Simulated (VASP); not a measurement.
A run of VASP 6.6.1 is set up as follows.

The input INCAR:

```
ALGO = Normal
BPARAM = 11.95
CPARAM = 0.0093
DIPOL = 0.5 0.5 0.500
EDIFF = 1E-6
EDIFFG = -0.01
ENCUT = 520
IBRION = 2
IDIPOL = 3
ISIF = 2
ISMEAR = 0
IVDW_NL = 2
KPAR = 4
LASPH = T
LCHARG = F
LDIPOL = T
LMIXTAU = T
LREAL = F
LUSE_VDW = T
LWAVE = F
METAGGA = R2SCAN
NELM = 120
NSW = 90
PREC = Accurate
SIGMA = 0.03
```

Contents of KPOINTS:

```
k-points
0
Gamma
  11 11 1
```

Contents of POSCAR:

```
LiF
1.0
    2.7987852500      0.0000000000      0.0000000000
    0.0000000000      2.7987852500      0.0000000000
    0.0000000000      0.0000000000     23.8952000000
Li F
6 6
Direct
    0.0000000000      0.0000000000      0.2929458600
    0.5000000000      0.5000000000      0.3757675200
    0.0000000000      0.0000000000      0.4585891700
    0.5000000000      0.5000000000      0.5414108300
    0.0000000000      0.0000000000      0.6242324800
    0.5000000000      0.5000000000      0.7070541400
    0.5000000000      0.5000000000      0.2929458600
    0.0000000000      0.0000000000      0.3757675200
    0.5000000000      0.5000000000      0.4585891700
    0.0000000000      0.0000000000      0.5414108300
    0.5000000000      0.5000000000      0.6242324800
    0.0000000000      0.0000000000      0.7070541400
```

Potentials or basis: VASP PAW PBE potentials, release 64 (Li_sv, F).

Command:

```bash
$ cat potpaw_PBE.64/Li_sv/POTCAR potpaw_PBE.64/F/POTCAR > POTCAR
$ mpirun -np 4 vasp_std > vasp.out
```

Task: Estimate the energy gained by relaxing.

Result: 1.8 meV/atom.

Task: What does it give for the band gap on the k mesh?

Result: 7.74 eV, indirect (least direct gap 7.84 eV).

Final structure:
```
Li F
1.0
     2.79879    0.00000    0.00000
     0.00000    2.79879    0.00000
     0.00000    0.00000   23.89520
Li F
6 6
Direct
  0.00000 0.00000 0.29419
  0.50000 0.50000 0.37521
  0.00000 0.00000 0.45857
  0.50000 0.50000 0.54143
  0.00000 0.00000 0.62479
  0.50000 0.50000 0.70581
  0.50000 0.50000 0.29161
  0.00000 0.00000 0.37569
  0.50000 0.50000 0.45848
  0.00000 0.00000 0.54152
  0.50000 0.50000 0.62431
  0.00000 0.00000 0.70839
```

Caveat: the PAW data sets were made with another functional, which shifts forces and pressure a little. r2SCAN opens gaps a little over a GGA but as a rule still falls short of measured ones.

The VASP run behind this (12 atoms in its input) took 42 min of wall time on 4 MPI ranks of Intel Xeon 6975P-C (Granite Rapids). The host was shared with other jobs.
